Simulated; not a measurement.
# Straining TiO2 (P3_121): density functionals against G0W0, part 2 of 4

Wanted: gap changes of TiO2 (P3_121) under several strains (per length; ions relaxed at each).

A semilocal functional, HSE06 and G0W0, plane waves, PAW. Known limits of the many-body steps: not at the basis limit; coarse k mesh.

So far. Step 4 (Unstrained: G0W0): The gap on the mesh goes from 3.65 eV to 5.96 eV, a correction of +2.31 eV. Between the two edge states, bare exchange in place of the xc potential would open the gap by 13.38 eV, and correlation takes back 11.07 eV. Step 5 (Unstrained: HSE06): The gap stands +1.76 eV against LDA.

## Step 6: Hydrostatic -0.5 %: relaxing the ions

This step: DFT, LDA, plane waves, PAW; PAW set soft_1.

The cell differs from the one that the last finished run ended in (a 5.291 → 5.265 Å, b 5.291 → 5.265 Å, c 6.133 → 6.102 Å).

The input, input.yaml:

```yaml
crystal:
  lattice:
    - [5.264545, 0.0, 0.0]
    - [-2.6322725, 4.5592297094, 0.0]
    - [0.0, 0.0, 6.102335]
  atoms:
    - { symbol: Ti, position: [0.4581547199, 0.0, 0.3333333333] }
    - { symbol: Ti, position: [0.0, 0.4581547199, 0.6666666667] }
    - { symbol: Ti, position: [0.5418452801, 0.5418452801, 0.0] }
    - { symbol: O, position: [0.411744694, 0.2881530826, 0.2239738742] }
    - { symbol: O, position: [0.7118469174, 0.1235916113, 0.5573072075] }
    - { symbol: O, position: [0.8764083887, 0.588255306, 0.8906405409] }
    - { symbol: O, position: [0.2881530826, 0.411744694, 0.7760261258] }
    - { symbol: O, position: [0.1235916113, 0.7118469174, 0.4426927925] }
    - { symbol: O, position: [0.588255306, 0.8764083887, 0.1093594591] }
kpoints:
  mp_grid: { grid: [6, 6, 4] }
hamiltonian:
  xc: lda
  pseudopotentials: { kind: paw, paw: { folder: soft_1 }, xc_functional: pbe }
scf:
  occupations: { method: fermi_dirac, width: 0.02 }
relax:
  f_tol: 0.01
```

Launch:

```sh
$ dft run input.yaml --threads 3 --pin off --max-ram 92160MiB --backend cuda --events-out ev --progress --plain --runs-dir out --devices 1 --max-vram 13GiB
```

Numbers of over 12 decimals in the logs are rounded to 6 here.

The program printed:

```text
GPUs: using 1 of 1 available (devices: 1).
[...]
GPU FFT provider: cuFFT
GPU libraries: cuBLAS 13.8.2, cuFFT 12.4.0, cuSOLVER 12.3.4
Crystal: 9 atoms, lattice volume = 146.470 Å³
Basis set: ecut = 420 eV, 2895 PW (Γ)
Bands: 45, of which v1, the nominal top of the filled ones, is band 36 counted from 1 (35 counted from 0)
Symmetry: 6 space group operations
[...]
k-points: 24 of 144 (time reversal used)
[...]
atoms:
    - { symbol: Ti, position: [0.455853, 0, 0.333333] }
    - { symbol: Ti, position: [0.0, 0.455853, 0.666667] }
    - { symbol: Ti, position: [0.544147, 0.544147, 0] }
    - { symbol: O, position: [0.410375, 0.291849, 0.226731] }
    - { symbol: O, position: [0.708151, 0.118526, 0.560064] }
    - { symbol: O, position: [0.881474, 0.589625, 0.893398] }
    - { symbol: O, position: [0.291849, 0.410375, 0.773269] }
    - { symbol: O, position: [0.118526, 0.708151, 0.439936] }
    - { symbol: O, position: [0.589625, 0.881474, 0.106602] }
[key lines of the parts left out:]
SCF converged after 5 iterations
Free energy (F): -10693.824594 eV
Fermi energy:    3.860307 eV
```

Wall time 7 s (1 × NVIDIA H100 80GB HBM3 (shared by 6 runs) with 3 threads of AMD EPYC 7R13 (Zen 3), shared host); peak memory 0.95 GiB; 5.2 s of CPU time.

Relaxation path:

```
step  energy less that of the first step (eV)  largest force component (eV/Å)
   1                                   0.0000                          0.1534
   2                                  -0.0103                          0.0802
   3                                  -0.0145                          0.0124
   4                                  -0.0146                          0.0032
```

The run keeps the 6 symmetry operations that it works with, so distortions that break them were not tested.

The atoms that moved most (Å):

```
atom      dx      dy      dz  length
  O6   0.023   0.006   0.017   0.029
  O9  -0.006   0.023  -0.017   0.029
  O5  -0.006  -0.023   0.017   0.029
  O8  -0.017  -0.017  -0.017   0.029
  O4  -0.017   0.017   0.017   0.029
  O7   0.023  -0.006  -0.017   0.029
 Ti3   0.006   0.010   0.000   0.012
 Ti2   0.006  -0.010   0.000   0.012
```

Final coordinates:

```cif
data_structure
_symmetry_space_group_name_H-M 'P 1'
_symmetry_Int_Tables_number 1
_cell_length_a 5.2645
_cell_length_b 5.2645
_cell_length_c 6.1023
_cell_angle_alpha 90.000
_cell_angle_beta 90.000
_cell_angle_gamma 120.000
_cell_volume 146.47
loop_
_atom_site_label
_atom_site_type_symbol
_atom_site_fract_x
_atom_site_fract_y
_atom_site_fract_z
_atom_site_occupancy
Ti1 Ti 0.45585 0.00000 0.33333 1
Ti2 Ti 0.00000 0.45585 0.66667 1
Ti3 Ti 0.54415 0.54415 0.00000 1
O4 O 0.41037 0.29185 0.22673 1
O5 O 0.70815 0.11853 0.56006 1
O6 O 0.88147 0.58963 0.89340 1
O7 O 0.29185 0.41037 0.77327 1
O8 O 0.11853 0.70815 0.43994 1
O9 O 0.58963 0.88147 0.10660 1
```

## Step 7: Hydrostatic -0.5 %: LDA

The input, input.yaml:

```yaml
crystal:
  lattice:
    - [5.264545, 0.0, 0.0]
    - [-2.6322725, 4.5592297094, 0.0]
    - [0.0, 0.0, 6.102335]
  atoms:
    - { symbol: Ti, position: [0.4558526648, 0.0, 0.3333333333] }
    - { symbol: Ti, position: [0.0, 0.4558526648, 0.6666666667] }
    - { symbol: Ti, position: [0.5441473352, 0.5441473352, 0.0] }
    - { symbol: O, position: [0.4103745788, 0.2918489015, 0.2267310681] }
    - { symbol: O, position: [0.7081510985, 0.1185256773, 0.5600644015] }
    - { symbol: O, position: [0.8814743227, 0.5896254212, 0.8933977348] }
    - { symbol: O, position: [0.2918489015, 0.4103745788, 0.7732689319] }
    - { symbol: O, position: [0.1185256773, 0.7081510985, 0.4399355985] }
    - { symbol: O, position: [0.5896254212, 0.8814743227, 0.1066022652] }
kpoints:
  mp_grid: { grid: [6, 6, 4] }
  band_path:
    path:
      - [0.0, 0.0, 0.0]
      - [0.5, 0.0, 0.0]
      - [0.33333333, 0.33333333, 0.0]
      - [0.0, 0.0, 0.5]
      - [0.5, 0.0, 0.5]
      - [0.33333333, 0.33333333, 0.5]
    npoints: 1
hamiltonian:
  xc: lda
  pseudopotentials: { kind: paw, paw: { folder: soft_1 }, xc_functional: pbe }
scf:
  occupations: { method: fermi_dirac, width: 0.02 }
  n_extra_bands: 7
output:
  eigenvalues: true
  forces: true
  stress: true
```

The program printed:

```text
[...]
GPUs: using 1 of 1 available (devices: 1).
[...]
GPU FFT provider: cuFFT
GPU libraries: cuBLAS 13.8.2, cuFFT 12.4.0, cuSOLVER 12.3.4
Crystal: 9 atoms, lattice volume = 146.470 Å³
Basis set: ecut = 420 eV, 2895 PW (Γ)
Bands: 43, of which v1, the nominal top of the filled ones, is band 36 counted from 1 (35 counted from 0)
Symmetry: 6 space group operations
[...]
k-point 0: bands = [... 32 lower, 1.1172, 1.6369, 1.7224, 1.7224, 5.8864, 6.3318, 6.3318, 6.6491, ... 3 higher]
  k-point 1: bands = [... 32 lower, 1.3814, 1.7686, 1.7894, 1.8696, 5.8871, 6.0471, 6.2951, 6.5291, ... 3 higher]
  k-point 2: bands = [... 32 lower, 1.3439, 1.9271, 1.9271, 1.9358, 5.6726, 6.1952, 6.1952, 6.4110, ... 3 higher]
  k-point 23: bands = [... 32 lower, 1.2441, 1.5146, 1.5146, 1.7532, 6.5710, 6.5710, 6.6159, 6.9327, ... 3 higher]
[key lines of the parts left out:]
SCF converged after 10 iterations
Free energy (F): -10693.824594 eV
Fermi energy:    3.860327 eV
P = ⅓ Tr σ = 0.1499 GPa (1.499 kbar)
```

The job ended after 6 s (1 × NVIDIA H100 80GB HBM3 (shared by 6 runs) with 3 threads; peak memory 0.92 GiB).

This step gave:

```yaml
pressure: 0.1499 GPa
gap: 3.651 eV
valence_top_at: M
conduction_bottom_at: A
least_direct_gap: 3.737 eV
```

The gap is indirect, with the least direct gap 0.09 eV higher.

## Step 8: Hydrostatic -0.5 %: G0W0

This step: G0W0 on LDA, plane waves, PAW; PAW set soft_1.

input.yaml, the sections that differ from step 7:

```yaml
kpoints:
  mp_grid: { grid: [6, 6, 2] }
scf:
  occupations: { method: fixed }
gw:
  n_empty_bands: 559
  ecut_chi: 140
  qp_bands: [v3, c3]
  qp_kpoints: band_edges
  screening: { model: contour_deformation }
# crystal, hamiltonian: as in step 7
# output: removed
```

The program printed:

```text
GPUs: using 1 of 1 available (devices: 1).
[...]
GPU FFT provider: cuFFT
GPU libraries: cuBLAS 13.8.2, cuFFT 12.4.0, cuSOLVER 12.3.4
Crystal: 9 atoms, lattice volume = 146.470 Å³
Basis set: ecut = 420 eV, 2895 PW (Γ)
Bands: 45, of which v1, the nominal top of the filled ones, is band 36 counted from 1 (35 counted from 0)
Symmetry: 6 space group operations
[...]
k-points: 14 of 72 (time reversal used)
[...]
1    35      1.9271   -25.4060     4.3870   -20.4860  0.7165     1.3886     1.3941  root
[...]
13    36      1.7532   -25.3083     4.4360   -20.3051  0.7170     1.1796     1.1859  root
    13    37      6.5709   -13.9782    -6.6037   -22.3071  0.7188     8.3671     8.2961  root
    13    38      6.5709   -13.9782    -6.6037   -22.3071  0.7188     8.3671     8.2961  root
    13    39      6.6157   -14.1495    -6.8007   -22.7102  0.7160     8.4508     8.3757  root
[key lines of the parts left out:]
SCF converged after 9 iterations
Free energy (F): -10693.824380 eV
Fermi energy:    2.021323 eV
```

Wall time 76 s (1 × NVIDIA H100 80GB HBM3 (shared by 6 runs) with 3 threads); peak memory 2.2 GiB; 2 min of CPU time.

Numbers from this step:

* bands summed: 595
* RPA ε∞ on this mesh (eigenvalues): 3.712, 3.712, 4.136
* plane waves in the screening matrix: 539
* G0W0 gap on the mesh: 5.958 eV
* k of the valence top: 0, -0.5, 0
* k of the conduction bottom: 0, 0, -0.5
* starting gap on the mesh: 3.651 eV
* least direct G0W0 gap on the computed points: 6.050 eV

The gap on the mesh goes from 3.65 eV to 5.96 eV, a correction of +2.31 eV. Between the two edge states, bare exchange in place of the xc potential would open the gap by 13.38 eV, and correlation takes back 11.07 eV.

## Step 9: Hydrostatic -0.5 %: HSE06

This step: DFT, HSE06, plane waves, PAW; PAW set soft_1.

Changes to input.yaml since step 8:

```diff
@@ -17,12 +17,18 @@
   mp_grid: { grid: [6, 6, 2] }
+  band_path:
+    path:
+      - [0.0, 0.0, 0.0]
+      - [0.5, 0.0, 0.0]
+      - [0.33333333, 0.33333333, 0.0]
+      - [0.0, 0.0, 0.5]
+      - [0.5, 0.0, 0.5]
+      - [0.33333333, 0.33333333, 0.5]
+    npoints: 1
 hamiltonian:
-  xc: lda
-  pseudopotentials: { kind: paw, paw: { folder: soft_1 }, xc_functional: pbe }
+  xc: hse06
+  pseudopotentials: { kind: paw, paw: { folder: soft_1 } }
 scf:
   occupations: { method: fixed }
-gw:
-  n_empty_bands: 559
-  ecut_chi: 140
-  qp_bands: [v3, c3]
-  qp_kpoints: band_edges
-  screening: { model: contour_deformation }
+  n_extra_bands: 7
+output:
+  eigenvalues: true
```

The program printed:

```text
[...]
GPUs: using 1 of 1 available (devices: 1).
[...]
GPU FFT provider: cuFFT
GPU libraries: cuBLAS 13.8.2, cuFFT 12.4.0, cuSOLVER 12.3.4
Crystal: 9 atoms, lattice volume = 146.470 Å³
Basis set: ecut = 420 eV, 2895 PW (Γ)
Bands: 43, of which v1, the nominal top of the filled ones, is band 36 counted from 1 (35 counted from 0)
Symmetry: 6 space group operations
[...]
k-points: 14 of 72 (time reversal used)
[...]
E sigma→0 (E₀):  -10913.139354 eV
Fermi energy:    1.324710 eV
[...]
--- Band table (eV; the first three rows and the last of 14) ---
  k-point 0: bands = [... 32 lower, 0.3809, 0.9273, 1.0100, 1.0100, 6.9490, 7.3932, 7.3932, 7.7415, ... 3 higher]
  k-point 1: bands = [... 32 lower, 0.5846, 1.2229, 1.2229, 1.2468, 6.7398, 7.2372, 7.2372, 7.3985, ... 3 higher]
  k-point 2: bands = [... 32 lower, 0.6246, 0.8491, 0.9094, 1.0617, 7.0135, 7.2839, 7.3820, 7.6736, ... 3 higher]
  k-point 13: bands = [... 32 lower, 0.5246, 0.7773, 0.7773, 1.0223, 7.6642, 7.6642, 7.7439, 8.0416, ... 3 higher]
[key lines of the parts left out:]
Free energy (F): -10913.139354 eV
```

Wall time 33 s (1 × NVIDIA H100 80GB HBM3 (shared by 6 runs) with 3 threads); peak memory 1.6 GiB; 47 s of CPU time.

This step gave:

* gap: 5.415 eV
* valence top at: M
* conduction bottom at: A
* least direct gap: 5.493 eV

The gap stands +1.76 eV against LDA.

## Step 10: Hydrostatic +2.0 %: relaxing the ions

This step: DFT, LDA, plane waves, PAW; PAW set soft_1.

The cell differs from the one that the last finished run ended in (a 5.265 → 5.397 Å, b 5.265 → 5.397 Å, c 6.102 → 6.256 Å).

The input, input.yaml:

```yaml
crystal:
  lattice:
    - [5.39682, 0.0, 0.0]
    - [-2.69841, 4.6737832196, 0.0]
    - [0.0, 0.0, 6.25566]
  atoms:
    - { symbol: Ti, position: [0.4581547199, 0.0, 0.3333333333] }
    - { symbol: Ti, position: [0.0, 0.4581547199, 0.6666666667] }
    - { symbol: Ti, position: [0.5418452801, 0.5418452801, 0.0] }
    - { symbol: O, position: [0.411744694, 0.2881530826, 0.2239738742] }
    - { symbol: O, position: [0.7118469174, 0.1235916113, 0.5573072075] }
    - { symbol: O, position: [0.8764083887, 0.588255306, 0.8906405409] }
    - { symbol: O, position: [0.2881530826, 0.411744694, 0.7760261258] }
    - { symbol: O, position: [0.1235916113, 0.7118469174, 0.4426927925] }
    - { symbol: O, position: [0.588255306, 0.8764083887, 0.1093594591] }
kpoints:
  mp_grid: { grid: [6, 6, 4] }
hamiltonian:
  xc: lda
  pseudopotentials: { kind: paw, paw: { folder: soft_1 }, xc_functional: pbe }
scf:
  occupations: { method: fermi_dirac, width: 0.02 }
relax:
  f_tol: 0.01
```

The program printed:

```text
GPUs: using 1 of 1 available (devices: 1).
[...]
GPU FFT provider: cuFFT
GPU libraries: cuBLAS 13.8.2, cuFFT 12.4.0, cuSOLVER 12.3.4
Crystal: 9 atoms, lattice volume = 157.790 Å³
Basis set: ecut = 420 eV, 3051 PW (Γ)
Bands: 45, of which v1, the nominal top of the filled ones, is band 36 counted from 1 (35 counted from 0)
Symmetry: 6 space group operations
[...]
k-points: 24 of 144 (time reversal used)
[...]
- { symbol: Ti, position: [-2.7755575615628914e-17, 0.467997, 0.666667] }
    - { symbol: Ti, position: [0.532003, 0.532003, -8.364821961430451e-19] }
    - { symbol: O, position: [0.416901, 0.271366, 0.210970] }
    - { symbol: O, position: [0.728634, 0.145534, 0.544304] }
    - { symbol: O, position: [0.854466, 0.583099, 0.877637] }
    - { symbol: O, position: [0.271366, 0.416901, 0.789030] }
    - { symbol: O, position: [0.145534, 0.728634, 0.455696] }
    - { symbol: O, position: [0.583099, 0.854466, 0.122363] }
[key lines of the parts left out:]
SCF converged after 4 iterations
Free energy (F): -10693.823232 eV
Fermi energy:    3.166657 eV
```

Wall time 9.5 s (1 × NVIDIA H100 80GB HBM3 (shared by 6 runs) with 3 threads); peak memory 0.95 GiB.

Step by step:

```
step  energy less that of the first step (eV)  largest force component (eV/Å)
   1                                   0.0000                          0.5520
   2                                  -0.1510                          0.2790
   3                                  -0.2139                          0.0537
   4                                  -0.2176                          0.0222
   5                                  -0.2177                          0.0110
   6                                  -0.2177                          0.0000
```

Forces are held to the 6 operations that the run works with; a distortion that breaks them can't arise in this run.

The atoms that moved most (Å):

```
atom      dx      dy      dz  length
  O6  -0.105  -0.024  -0.081   0.135
  O9   0.031  -0.103   0.081   0.135
  O7  -0.105   0.024   0.081   0.135
  O5   0.031   0.103  -0.081   0.135
  O8   0.073   0.078   0.081   0.135
  O4   0.073  -0.078  -0.081   0.135
 Ti1   0.053   0.000   0.000   0.053
 Ti3  -0.027  -0.046   0.000   0.053
```

## Step 11: Hydrostatic +2.0 %: LDA

The input, input.yaml:

```yaml
crystal:
  lattice:
    - [5.39682, 0.0, 0.0]
    - [-2.69841, 4.6737832196, 0.0]
    - [0.0, 0.0, 6.25566]
  atoms:
    - { symbol: Ti, position: [0.4679972484, 0.0, 0.3333333333] }
    - { symbol: Ti, position: [0.0, 0.4679972484, 0.6666666667] }
    - { symbol: Ti, position: [0.5320027516, 0.5320027516, 0.0] }
    - { symbol: O, position: [0.416900845, 0.2713664405, 0.2109703974] }
    - { symbol: O, position: [0.7286335595, 0.1455344045, 0.5443037307] }
    - { symbol: O, position: [0.8544655955, 0.583099155, 0.877637064] }
    - { symbol: O, position: [0.2713664405, 0.416900845, 0.7890296026] }
    - { symbol: O, position: [0.1455344045, 0.7286335595, 0.4556962693] }
    - { symbol: O, position: [0.583099155, 0.8544655955, 0.122362936] }
kpoints:
  mp_grid: { grid: [6, 6, 4] }
  band_path:
    path:
      - [0.0, 0.0, 0.0]
      - [0.5, 0.0, 0.0]
      - [0.33333333, 0.33333333, 0.0]
      - [0.0, 0.0, 0.5]
      - [0.5, 0.0, 0.5]
      - [0.33333333, 0.33333333, 0.5]
    npoints: 1
hamiltonian:
  xc: lda
  pseudopotentials: { kind: paw, paw: { folder: soft_1 }, xc_functional: pbe }
scf:
  occupations: { method: fermi_dirac, width: 0.02 }
  n_extra_bands: 7
output:
  eigenvalues: true
  forces: true
  stress: true
```

The program printed:

```text
[...]
GPUs: using 1 of 1 available (devices: 1).
[...]
GPU FFT provider: cuFFT
GPU libraries: cuBLAS 13.8.2, cuFFT 12.4.0, cuSOLVER 12.3.4
Crystal: 9 atoms, lattice volume = 157.790 Å³
Basis set: ecut = 420 eV, 3051 PW (Γ)
Bands: 43, of which v1, the nominal top of the filled ones, is band 36 counted from 1 (35 counted from 0)
Symmetry: 6 space group operations
[...]
k-point 0: bands = [... 32 lower, 0.4400, 1.0581, 1.0581, 1.1090, 5.0558, 5.6103, 5.6103, 6.0588, ... 3 higher]
  k-point 1: bands = [... 32 lower, 0.8185, 1.0885, 1.2219, 1.2272, 5.1729, 5.2219, 5.6711, 5.8282, ... 3 higher]
  k-point 2: bands = [... 32 lower, 0.7991, 1.2950, 1.3192, 1.3192, 4.9627, 5.4830, 5.4830, 5.6756, ... 3 higher]
  k-point 23: bands = [... 32 lower, 0.5630, 0.8069, 0.8069, 1.0168, 5.8598, 5.9200, 5.9200, 6.2378, ... 3 higher]
[key lines of the parts left out:]
SCF converged after 10 iterations
Free energy (F): -10693.823232 eV
Fermi energy:    3.166683 eV
P = ⅓ Tr σ = -0.1361 GPa (-1.361 kbar)
```

Elapsed: 11 s, on 1 × NVIDIA H100 80GB HBM3 (shared by 6 runs) with 3 threads; peak memory 0.93 GiB; 4 s of CPU time.

This step gave:

```yaml
pressure: -0.1361 GPa
gap: 3.637 eV
valence_top_at: M
conduction_bottom_at: A
least_direct_gap: 3.643 eV
```

The gap is indirect, with the least direct gap 0.007 eV higher.

## Step 12: Hydrostatic +2.0 %: G0W0

This step: G0W0 on LDA, plane waves, PAW; PAW set soft_1.

input.yaml, the sections that differ from step 11:

```yaml
kpoints:
  mp_grid: { grid: [6, 6, 2] }
scf:
  occupations: { method: fixed }
gw:
  n_empty_bands: 559
  ecut_chi: 140
  qp_bands: [v3, c3]
  qp_kpoints: band_edges
  screening: { model: contour_deformation }
# crystal, hamiltonian: as in step 11
# output: removed
```

The program printed:

```text
GPUs: using 1 of 1 available (devices: 1).
[...]
GPU FFT provider: cuFFT
GPU libraries: cuBLAS 13.8.2, cuFFT 12.4.0, cuSOLVER 12.3.4
Crystal: 9 atoms, lattice volume = 157.790 Å³
Basis set: ecut = 420 eV, 3051 PW (Γ)
Bands: 45, of which v1, the nominal top of the filled ones, is band 36 counted from 1 (35 counted from 0)
Symmetry: 6 space group operations
[...]
k-points: 14 of 72 (time reversal used)
[...]
1    35      1.3194   -25.3339     4.3718   -20.4242  0.7144     0.7758     0.7815  root
[...]
13    36      1.0170   -25.1803     4.4467   -20.1518  0.7140     0.4282     0.4352  root
    13    37      5.8596   -14.1229    -6.7243   -22.6219  0.7150     7.7129     7.6343  root
    13    38      5.9198   -14.0526    -6.6073   -22.4032  0.7144     7.7401     7.6632  root
    13    39      5.9198   -14.0526    -6.6073   -22.4032  0.7144     7.7401     7.6632  root
[key lines of the parts left out:]
SCF converged after 10 iterations
Free energy (F): -10693.822289 eV
Fermi energy:    1.326233 eV
```

It took 51 s on 1 × NVIDIA H100 80GB HBM3 (shared by 6 runs) with 3 threads; peak memory 2.3 GiB.

Numbers from this step:

- bands summed: 595
- RPA ε∞ on this mesh (eigenvalues): 3.580, 3.580, 3.987
- plane waves in the screening matrix: 565
- G0W0 gap on the mesh: 5.972 eV
- k of the valence top: 0, -0.5, 0
- k of the conduction bottom: 0, 0, -0.5
- starting gap on the mesh: 3.636 eV
- least direct G0W0 gap on the computed points: 5.978 eV

The gap on the mesh goes from 3.64 eV to 5.97 eV, a correction of +2.34 eV. Between the two edge states, bare exchange in place of the xc potential would open the gap by 13.37 eV, and correlation takes back 11.03 eV.

(Part 2 of 4 ends here.)

[Paths, hosts, dates, memory and timing lines, banners, echoed tables and standing remarks are left out of the program output.]

[Logs are printed without paths, hosts, clocks, repeated set-up lines and the standing remarks that a program may print on its own settings, such as how far it seeks lower states.]

[Runs of the session that timed out or met a known fault of the program may be left out.]

[Cells called generated may have been cut or substituted from an entry of the Crystallography Open Database or the Materials Project.]

[Hosts, paths, dates, database ids (printed as entryN), source tags and the programs' standing remarks are cut or masked in the printed files.]
